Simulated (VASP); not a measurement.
**A VASP 6.6.1 relaxation on CaS**

INCAR

```
NBANDS = 15
SIGMA = 0.02
ISIF = 3
NELM = 120
GGA = PE
IBRION = 2
LCHARG = .FALSE.
LASPH = .TRUE.
EDIFFG = -5E-3
IVDW = 20
LREAL = .FALSE.
ENCUT = 600
NSW = 40
LWAVE = .FALSE.
ISMEAR = -1
EDIFF = 1E-7
PREC = Accurate
```

KPOINTS

```
KPOINTS created by Atomic Simulation Environment
0
Gamma
6 6 6
0 0 0
```

POSCAR

```
Ca S
 1.0000000000000000
     0.0000000000000000    3.0805100962999998    3.0805100962999998
     3.0805100962999998    0.0000000000000000    3.0805100962999998
     3.0805100962999998    3.0805100962999998    0.0000000000000000
 Ca  S
   1   1
Cartesian
  0.0000000000000000  0.0000000000000000  0.0000000000000000
  1.5402550481499999  1.5402550481499999  1.5402550481499999
```

The recommended PBE PAW datasets give the neutral cell 16 valence electrons.

Command

```
mpirun -np 1 vasp_std
```

Problem. How does this run end, and what does it give?

Solution. It converged. Results: relaxed cell vector lengths 4.420, 4.420, 4.420 Å; relaxed cell volume 61.08 Å³.

OSZICAR

```
N       E                     dE             d eps       ncg     rms          rms(c)
DAV:   1     0.120661086020E+03    0.12066E+03   -0.80184E+03   480   0.108E+03
DAV:   2    -0.400897070797E+01   -0.12467E+03   -0.11669E+03   578   0.255E+02
DAV:   3    -0.100323745755E+02   -0.60234E+01   -0.59648E+01   662   0.535E+01
DAV:   4    -0.104347354868E+02   -0.40236E+00   -0.40193E+00   737   0.109E+01
DAV:   5    -0.104379358950E+02   -0.32004E-02   -0.32002E-02   676   0.122E+00    0.508E+00
DAV:   6    -0.982982893343E+01    0.60811E+00   -0.90366E-01   557   0.430E+00    0.350E+00
DAV:   7    -0.978092837104E+01    0.48901E-01   -0.21766E-01   629   0.265E+00    0.214E+00
DAV:   8    -0.979579660628E+01   -0.14868E-01   -0.42530E-02   607   0.175E+00    0.525E-01
DAV:   9    -0.979465140373E+01    0.11452E-02   -0.33289E-03   620   0.546E-01    0.212E-01
DAV:  10    -0.979585479345E+01   -0.12034E-02   -0.13494E-03   536   0.249E-01    0.349E-02
...
   3 F= -.10666200E+02 E0= -.10666200E+02  d E =-.195321E-01
       N       E                     dE             d eps       ncg     rms          rms(c)
DAV:   1    -0.983111505996E+01    0.37280E-03   -0.30043E-03   655   0.494E-01    0.712E-02
DAV:   2    -0.983102730447E+01    0.87755E-04   -0.24666E-04   642   0.121E-01    0.345E-02
DAV:   3    -0.983099687102E+01    0.30433E-04   -0.11884E-04   805   0.820E-02    0.155E-02
DAV:   4    -0.983099937505E+01   -0.25040E-05   -0.42128E-06   587   0.162E-02    0.880E-03
DAV:   5    -0.983100297556E+01   -0.36005E-05   -0.31672E-06   770   0.573E-03    0.113E-03
DAV:   6    -0.983100286244E+01    0.11313E-06   -0.58886E-08   425   0.160E-03    0.631E-04
DAV:   7    -0.983100280913E+01    0.53311E-07   -0.26913E-08   324   0.861E-04
   4 F= -.10666195E+02 E0= -.10666195E+02  d E =-.195261E-01
```

Standard output (part)

```
POSCAR found type information on POSCAR CaS
 POSCAR found :  2 types and       2 ions
 LDA part: xc-table for (Slater+PW92), standard interpolation
 POSCAR, INCAR and KPOINTS ok, starting setup
 WAVECAR not read
 entering main loop
 augmentation electrons   16.0672635518369
 total        electrons   16.0672635518369
 augmentation electrons   27.3177993756011
 total        electrons   27.3177993756011
 augmentation electrons   1.85965094318724
 soft         electrons   14.2076126798894
 total        electrons   16.0672636230766
 translations:           2           2           2
 curvature:   0.00 expect dE= 0.000E+00 dE for cont linesearch  0.000E+00
 search vector abs. value=  0.527E-01
 bond charge predicted
 augmentation electrons   16.0720932706265
 total        electrons   16.0720932706265
 augmentation electrons   27.8530944905013
 total        electrons   27.8530944905013
 augmentation electrons   1.87342793703765
 soft         electrons   14.1986653284215
 total        electrons   16.0720932654591
 translations:           2           2           2
 trial-energy change:   -0.016867  1 .order   -0.016125   -0.052715    0.020466
 bond charge predicted
 augmentation electrons   16.0707760907036
 total        electrons   16.0707760907036
 augmentation electrons   27.7072950848372
 total        electrons   27.7072950848372
 augmentation electrons   1.86987659615826
 soft         electrons   14.2008995275548
 total        electrons   16.0707761237130
...
```

| ionic step | ΔE (meV/atom) | volume (Å³) | largest force (eV/Å) | pressure (GPa) | electronic steps |
| --- | --- | --- | --- | --- | --- |
| 1 | 0.0 | 58.47 | 0.000 | 2.34 | 16 |
| 2 | -8.4 | 62.15 | 0.000 | -0.85 | 10 |
| 3 | -9.8 | 61.15 | 0.000 | -0.06 | 11 |
| 4 | -9.8 | 61.08 | 0.000 | 0.00 | 7 |

On sound settings the PBE relaxation ends at 62.77 Å³.

The VASP run behind this (2 atoms in its input) took 76 s on one MPI rank of Intel Xeon Platinum 8488C. The host was shared, so the time is rough.
